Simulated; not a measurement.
## Calculated ¹⁷O NMR of the central transition for MgSe2O5

Cell: a Materials Project structure (computed, not necessarily an observed phase), its atoms then relaxed with PBE in this cell.

Space group Pbcn (No. 60); a = 6.8256, b = 10.3952, c = 6.0184 Å.

| site | Wyckoff | site symmetry | x | y | z |
| --- | --- | --- | --- | --- | --- |
| Mg | 4c | .2. | 0.0000 | 0.5599 | 0.7500 |
| Se | 8d | 1 | 0.1338 | 0.8450 | 0.5279 |
| O13 | 4c | .2. | 0.5000 | 0.5665 | 0.2500 |
| O17 | 8d | 1 | 0.1950 | 0.7069 | 0.6577 |
| O25 | 8d | 1 | 0.3447 | 0.0677 | 0.0474 |

One atom of each set is listed.

All values are calculated (DFT, r2SCAN, plane waves and PAW, scalar-relativistic, 500 eV cutoff, Γ-centred 3×2×4 k-points, Fermi–Dirac smearing 0.02 eV), not measured.

¹⁷O has I = 5/2 and Q = -25.58 mb (Pyykkö 2018); at 14.1 T its Larmor frequency is ν₀ = 81.4 MHz. Only the quadrupole interaction is simulated: positions count from each site's isotropic chemical shift, and J coupling is left out, as are shift anisotropy and dipolar coupling, which fast spinning averages.

Task: Give C_Q, η, the quadrupolar product P_Q = |C_Q|(1 + η²/3)^½, the second-order isotropic shift and the breadth of the pattern (fast magic-angle spinning) for each O site.

Result: 

| site | first shell | C_Q (MHz) | η | P_Q (MHz) | δ_QIS (ppm) | breadth (kHz) |
| --- | --- | --- | --- | --- | --- | --- |
| O13 | 2 Se at 1.86 Å, angle 121° | -8.86 | 0.91 | 10.0 | -90.6 | 16.4 |
| O17 | 1 Se at 1.69 Å, 1 Mg at 2.10 Å, angle 126°; also 1 Se at 2.57 Å | -8.78 | 0.05 | 8.78 | -69.8 | 12.4 |
| O25 | 1 Se at 1.71 Å, 2 Mg at 2.08–2.09 Å | -9.04 | 0.22 | 9.12 | -75.2 | 13.9 |

δ_QIS = −(ν_Q²/30ν₀²)[I(I+1) − 3/4](1 + η²/3) × 10⁶ ppm with ν_Q = 3|C_Q|/[2I(2I−1)]; it falls as 1/B₀² in ppm, and the breadth as 1/B₀ in kHz.

The broadest static pattern spans 55 kHz. The table holds for spinning faster than that; slower spinning leaves sidebands.

At O17 V_zz points along the shorter of its two bonds, to Se (within 2°). At O25 V_zz points along its shortest bond, to Se (within 2°).

The largest force is 0.7 eV/Å, so the atoms aren't at the calculated equilibrium and relaxing them would move these values.

Time and hardware: the run behind this (32 atoms in its input) took 1.8 min of wall time on one thread of Intel Xeon Platinum 8488C (Sapphire Rapids), with a peak memory of 2 GiB. The command was `dft run input.yaml --threads 1 --pin off --max-ram 3072MiB --backend cpu --events-out ev --progress --plain --runs-dir out`. The host was shared, so the time is rough. The program was a development build.
